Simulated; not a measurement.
**Structure relaxation of WF**

Method: DFT PBE, scalar-relativistic, plane waves, PAW. Cutoff 420 eV, Γ-centred k mesh, Gaussian smearing, no spin polarisation in the final step.

A relaxed cell is given with its space group left out.

```xyz
4
Lattice="3.8717 0.0000 0.0000 -1.9359 3.3530 0.0000 0.0000 0.0000 4.8287" Properties=species:S:1:pos:R:3 pbc="T T T"
W     0.0000    0.0000    0.0000
W     0.0000    0.0000    2.4144
F     0.0000    2.2353    1.2072
F     1.9359    1.1177    3.6215
```

The zero of energy is the elements' standard structures at the same level (F₂ as a molecule); no fitted shifts are applied.

**Question.** What space group does it have?

**Answer.** P6_3/mmc (No. 194). Conventional cell: a = 3.872 Å, c = 4.829 Å. W is coordinated by 2 W at 2.41 Å and 6 F at 2.54 Å; F has 6 W at 2.54 Å.

**Question.** What is its formation energy per atom?

**Answer.** 1.00 eV/atom.

**Question.** Is it a metal?

**Answer.** Yes, bands cross the Fermi level on the 12×12×10 mesh.

The final run used a 12×12×10 mesh on its 4-atom cell and 0.10 eV smearing. The k mesh leaves about 4 meV/atom of noise in metals. Spin–orbit coupling is left out. The cell came from a trial start, so WF may not exist in this structure.

Cost: 3 runs of about 0.59 core-minutes in all, on Intel Xeon 6975P-C (Granite Rapids) (shared hosts).